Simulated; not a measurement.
Task: a comparison of enthalpies under pressure of two structures of Ga3Sn, with the DFT code, driven from Python. Give the script and its output. Level of theory (first run): LDA, PAW, cutoff 490 eV, 4×4×4 k-points, cold smearing of 0.05 eV.

Script `transition_ga3sn.py`:
```python
# -*- coding: utf-8 -*-
'''Pressure at which two phases of Ga3Sn cross.'''

import dft as az
import numpy as np
from tabulate import tabulate

XC = 'lda'
SCF_TOL = 1e-05
KSPACING = 0.39
OCCUPATIONS = 'cold'
WIDTH_EV = 0.05


def reo3(a_site, b_site, a):
    return (
        az.Lattice.cubic(a)
        .space_group(221)
        .atom(a_site, (0, 0, 0))
        .atom(b_site, (0.5, 0, 0))
    )


def cu3au(a_site, b_site, a):
    return (
        az.Lattice.cubic(a)
        .space_group(221)
        .atom(a_site, (0, 0, 0))
        .atom(b_site, (0, 0.5, 0.5))
    )


def ground_state(name, crystal, pressure=0.0):
    calc = (
        crystal.calculation()
        .functional(XC)
        .basis(18 * az.Ha)
        .eigensolver('auto', full_accuracy=True)
        .scf(tolerance=SCF_TOL)
        .kpoints(spacing=KSPACING)
        .occupations(OCCUPATIONS, width=WIDTH_EV)
    )
    calc = calc.relax(force_tolerance=0.03, max_steps=60, cell=True, pressure=pressure)
    return calc.run()


def volume_per_atom(outcome):
    return abs(np.linalg.det(outcome.lattice.cell_ang)) / len(outcome.lattice.sites)

phases = {}
phases['ReO3'] = reo3('Sn', 'Ga', 4.77)
phases['Cu3Au'] = cu3au('Sn', 'Ga', 4.37)

# enthalpy per atom at each pressure
pressures = [0, 15, 30, 45]
enthalpy, volume = {name: [] for name in phases}, {name: [] for name in phases}
for p in pressures:
    for name, crystal in phases.items():
        o = ground_state(name, crystal, pressure=p)
        volume[name].append(volume_per_atom(o))
        enthalpy[name].append(o.report['energy_sigma0_ev'] / len(o.lattice.sites) + p * volume[name][-1] / 160.21766)
gap = np.array(enthalpy['Cu3Au']) - np.array(enthalpy['ReO3'])
rows = [(p, va, vb, 1000 * d) for p, va, vb, d in zip(pressures, volume['ReO3'], volume['Cu3Au'], gap)]
print(tabulate(rows, headers=['P (GPa)', 'V ReO3 (A^3/atom)', 'V Cu3Au (A^3/atom)', 'H(Cu3Au) - H(ReO3) (meV/atom)'], floatfmt='.4f', tablefmt='plain'))
crossings = [p0 - g0 * (p1 - p0) / (g1 - g0) for p0, p1, g0, g1 in zip(pressures, pressures[1:], gap, gap[1:]) if g0 * g1 < 0]
print('crossing near', [round(float(p), 1) for p in crossings], 'GPa') if crossings else print('no crossing in this range')
```

Output of `python transition_ga3sn.py`:
```text
DeckWarning: scf.convergence.dr2_threshold = 1e-5 eV is looser than this run's default, which is 1e-7 eV or tighter. The error in the forces grows as the threshold's square root, so leave the key out unless less accurate forces are enough
DeckWarning: relax.cell: scf.convergence.dr2_threshold = 1e-5 eV is looser than the 4e-10 eV advised for a relaxation that steers and ends on the stress (1e-10 eV for each atom of the cell: 4). What an SCF threshold leaves in a stress goes as its square root, and in the free energy as the threshold itself, and one threshold admits the most on a small cell: of the crystals measured, under no hybrid functional and no lock of the moments, on runs that ended without the residual-converged pass, on [...]
  P (GPa)    V ReO3 (A^3/atom)    V Cu3Au (A^3/atom)    H(Cu3Au) - H(ReO3) (meV/atom)
        0              38.1258               19.4747                        -907.5345
       15              27.0257               16.3754                       -2152.5241
       30              23.2622               14.9509                       -3031.1644
       45              21.3475               13.9735                       -3762.6724
no crossing in this range
```
(Warnings from the package without file and line, shortened.)

These settings explore the input space; cutoff and mesh may be short of convergence. At a fixed pressure a relaxation lowers the enthalpy F + PV, while F alone can rise. For the metals among these phases the mesh is modest: differences between phases can be off by up to 40 meV an atom. Only these two structures are compared, at zero temperature and with their symmetry kept; either may be hypothetical, and another phase may be lower than both. Differences under about 40 meV an atom lie within the error of mesh and functional. The cells are prototypes set up for this calculation and needn't exist. Timing: 4.3 min on 1 thread of Arm Neoverse N1, on a shared host, peak memory 0.47 GiB.
